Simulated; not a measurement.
The calculation used DFT PBE, scalar-relativistic, plane waves, PAW. Settings: cutoff 420 eV, Γ-centred meshes spaced at most about 0.3 Å⁻¹, and about 0.25 Å⁻¹ or finer for metals (2π included), Gaussian smearing. No spin polarisation in the final relaxations.

These are static total energies at zero pressure. All come from trial cells, and lower structures may exist.

Question: Order these relaxed structures of TaHBr₂ by energy, lowest first, with the energy over the lowest of them.
1.

```xyz
4
Lattice="3.3012 0.0000 0.0000 -1.6506 2.8589 0.0000 0.0000 0.0000 8.7029" Properties=species:S:1:pos:R:3 pbc="T T T"
Ta    1.6506    0.9530    8.0116
H     0.0000    0.0000    4.9272
Br    0.0000    0.0000    1.1301
Br    1.6506    0.9530    5.4953
```

2.

```xyz
8
Lattice="7.1078 -1.6942 0.0000 7.1078 1.6942 0.0000 -0.7666 0.0000 6.0121" Properties=species:S:1:pos:R:3 pbc="T T T"
Ta   10.6131    0.0000    1.1278
Ta    2.8870    0.0000    4.8772
H     6.6870    0.0000    3.0247
H     0.0277    0.0000    0.0014
Br    5.4760    0.0000    0.7643
Br   11.7759    0.0000    3.6844
Br    1.7286    0.0000    2.3212
Br    8.0217    0.0000    5.2411
```

3.

```xyz
8
Lattice="5.2204 0.0000 0.0000 0.0000 5.2204 0.0000 0.0000 0.0000 8.3546" Properties=species:S:1:pos:R:3 pbc="T T T"
Ta    0.0000    2.6102    7.8151
Ta    2.6102    0.0000    0.5395
H     2.6102    0.0000    7.0781
H     0.0000    2.6102    1.2765
Br    0.0000    2.6102    5.3373
Br    2.6102    0.0000    3.0173
Br    2.6102    2.6102    0.0000
Br    0.0000    0.0000    0.0000
```

4.

```xyz
4
Lattice="1.6485 0.9518 8.6796 -1.6485 0.9518 8.6796 0.0000 -1.9035 8.6796" Properties=species:S:1:pos:R:3 pbc="T T T"
Ta    0.0000    0.0000    2.5617
H     0.0000    0.0000   16.8811
Br    0.0000    0.0000    0.0261
Br    0.0000    0.0000   13.0797
```

Answer: 2 (0 meV/atom), 3 (84 meV/atom), 1 (109 meV/atom), 4 (124 meV/atom). Forms: 2 Cm; 3 P4/nmm; 1 P3m1; 4 R3m. Counting Br or H atoms around Ta (for each partner element, those within 1.25 times its shortest distance or 1.15 times the sum of covalent radii, where it is the nearest in units of that sum or under 1.3): cell 2 has Ta 6; cell 3 has Ta 6; cell 1 has Ta 4; cell 4 has Ta 4. Even the lowest lies +0.10 eV/atom against the elements.

The k mesh leaves some 4 meV/atom of noise in the energy of each metallic cell. No dispersion correction is applied, so the spacing and binding between layers, chains or molecules are poorly described (P4/nmm, P3m1, R3m), and this can change margins and order among such cells. These runs have no spin–orbit coupling, which can matter for Ta. With hydrogen, zero-point motion can shift such differences by 10 meV/atom or more. A magnetic state wasn't ruled out in cells without spin, among them P4/nmm, P3m1, R3m. Cells relaxed within their symmetry can be saddle points. Some candidate types were left out of the draw beforehand, so a known form may be missing.

Run times: 4 of the runs behind this (PBE cell relaxation; inputs of 4 to 8 atoms) took 2.1 to 11 min of wall time each, on one thread of Arm Neoverse V1. Launch command: `dft run input.yaml --threads 1 --pin off --max-ram 2560MiB --backend cpu --events-out ev --progress --plain --runs-dir out`. The hosts were shared, and the program was a development build.
